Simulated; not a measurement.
All numbers below come from DFT PBE, scalar-relativistic, plane waves, PAW. Settings: cutoff 420 eV, Γ-centred meshes spaced at most about 0.3 Å⁻¹, and about 0.25 Å⁻¹ or finer for metals (2π included), Gaussian smearing. No spin polarisation.

Each guess is relaxed in cell and atoms at zero pressure, on a coarse mesh first where it starts far from rest and then on a converged one. The steps can't lower the symmetry of the start, but it can rise. Energies are static (0 K, no zero-point motion).

Two unrelaxed guesses for MgCdTe₃:

A.

```
CELL_PARAMETERS angstrom
4.89288 0.00000 0.00000
0.00000 4.89288 0.00000
0.00000 0.00000 4.89288
ATOMIC_POSITIONS crystal
Mg 0.50000 0.50000 0.50000
Cd 0.00000 0.00000 0.00000
Te 0.50000 0.00000 0.00000
Te 0.00000 0.50000 0.00000
Te 0.00000 0.00000 0.50000
```

B.

```
CELL_PARAMETERS angstrom
3.46961 2.00318 3.81258
-3.46961 2.00318 3.81258
0.00000 -4.00636 3.81258
ATOMIC_POSITIONS crystal
Mg 0.00000 0.00000 0.00000
Cd 0.50000 0.50000 0.50000
Te 0.50000 0.50000 0.00000
Te 0.00000 0.50000 0.50000
Te 0.50000 0.00000 0.50000
```

Task: Do they relax into the same structure? If not, which is lower?

Result: No. B ends lower, by 0.34 eV/atom. A: Pm-3m at 23.4 Å³/atom → Pm-3m (cubic perovskite type) at 35.1 Å³/atom; B: R-3m at 31.8 Å³/atom → R-3m at 35.9 Å³/atom. Counting Te atoms around Cd and Mg (those within 1.25 times the shortest such distance or 1.15 times the sum of covalent radii, 1.27 where that leaves under three; the shortest distance is added where it exceeds 1.18 times the sum of covalent radii), the end of A has Mg 12 from 4.0 Å, Cd 6 and the end of B has Mg 6 from 3.3 Å, Cd 6. End of A. Conventional cell: a = 5.601 Å. Mg has 12 Te at 3.96 Å (long against covalent radii, as for large ions); Cd is surrounded by 6 Te at 2.80 Å; Te has 2 Cd at 2.80 Å, 4 Mg at 3.96 Å and 8 Te at 3.96 Å. End of B. Conventional cell: a = 6.655 Å, c = 14.037 Å. Around Mg lie 6 Te at 3.33 Å; around Cd lie 6 Te at 3.03 Å; around Te lie 2 Cd at 3.03 Å, 2 Mg at 3.33 Å and 4 Te at 3.33 Å.

Ends held by symmetry can be saddle points. Neither end is the lowest form computed: that has space group R32 (No. 155) and lies 0.31 eV/atom below the better end. Even the lowest of the cells shown lies +0.04 eV/atom against the elements. These runs have no spin–orbit coupling, which can matter for Te. Some structure types and database cells were kept out of the candidates from the start, so a known form may be missing.
